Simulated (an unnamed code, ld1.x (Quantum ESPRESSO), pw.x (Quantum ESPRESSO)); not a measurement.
Equation-of-state test of one PAW potential (Cd)

```json
{
 "Element": "cadmium",
 "Generator": "ld1.x (Quantum ESPRESSO) 7.5",
 "Type": "PAW",
 "Functional": "PBE",
 "Relativity": "scalar-relativistic",
 "Frozen core": "[Ar] 3d10",
 "Valence charge": "20",
 "Reference configuration": "4s2 4p6 4d10 5s2 5p0",
 "Partial waves": "4s (bound): rcut 1.15, rcutus 1.20 bohr; 5s (bound): rcut 1.15, rcutus 1.20 bohr; 4p (bound): rcut 1.30, rcutus 1.80 bohr; 5p (bound, empty): rcut 1.30, rcutus 1.80 bohr; 4d (bound): rcut 1.25, rcutus 1.55 bohr; 4d channel at 3.4 Ry: rcut 1.25, rcutus 1.55 bohr",
 "Local potential": "all-electron potential smoothed inside 0.90 bohr (lloc = -1)",
 "Core correction": "Bessel-smoothed model core inside 1.15 bohr",
 "Augmentation charge": "BESSEL, radius 1.15 bohr"
}
```

Atomic tests: configuration tests: test run stopped at test 1 of 7 (negative rho); lowest eigenvalue of the overlap operator: -0.52 (p channel); it is negative, so in a basis up to 400 Ry S is not positive definite.

Crystal test: diamond Cd in pw.x 7.5, no spin, 8³ k-points, Fermi–Dirac smearing 0.01 Ry, cutoffs 60/560 Ry. The lattice is a test structure that the element need not adopt, and mesh and smearing are coarse.

pw.x input:

```
&control
  calculation='scf', prefix='x', pseudo_dir='./', outdir='./tmp', tstress=.true., disk_io='none'
/
&system
  ibrav=0, nat=2, ntyp=1, ecutwfc=60, ecutrho=560, nbnd=30,
  occupations='smearing', smearing='fd', degauss=0.01
/
&electrons
  conv_thr=1e-09, mixing_beta=0.4, electron_maxstep=70
/
ATOMIC_SPECIES
Cd 1.0 Cd.UPF
CELL_PARAMETERS angstrom
  0.00000000 3.34707549 3.34707549
  3.34707549 0.00000000 3.34707549
  3.34707549 3.34707549 0.00000000
ATOMIC_POSITIONS crystal
Cd 0.0000 0.0000 0.0000
Cd 0.2500 0.2500 0.2500
K_POINTS automatic
8 8 8 0 0 0
```

```bash
pw.x < Cd.scf.in > Cd.scf.out
```

Question: How does the run end?

Answer: Failed (cdiaghg: S matrix not positive definite). The atomic test gives a lowest overlap eigenvalue of -0.52 in the p channel. The ghost test of this file was not conclusive. Its overlap operator is not positive definite. Atomic configuration tests: test run stopped at test 1 of 7 (negative rho). The log shows:

```
Message from routine setup:
     using ibrav=0 with symmetry is DISCOURAGED, use correct ibrav instead
     lattice parameter (alat)  =       8.9450  a.u.
     unit-cell volume          =     506.0846 (a.u.)^3
     number of electrons       =        40.00
     number of Kohn-Sham states=           30
     kinetic-energy cutoff     =      60.0000  Ry
     charge density cutoff     =     560.0000  Ry
     scf convergence threshold =      1.0E-09
     Exchange-correlation= SLA  PW   PBX  PBC
     number of k points=    29  Fermi-Dirac smearing, width (Ry)=  0.0100
     iteration #  1     ecut=    60.00 Ry     beta= 0.40
     Error in routine cdiaghg (119):
     S matrix not positive definite
```
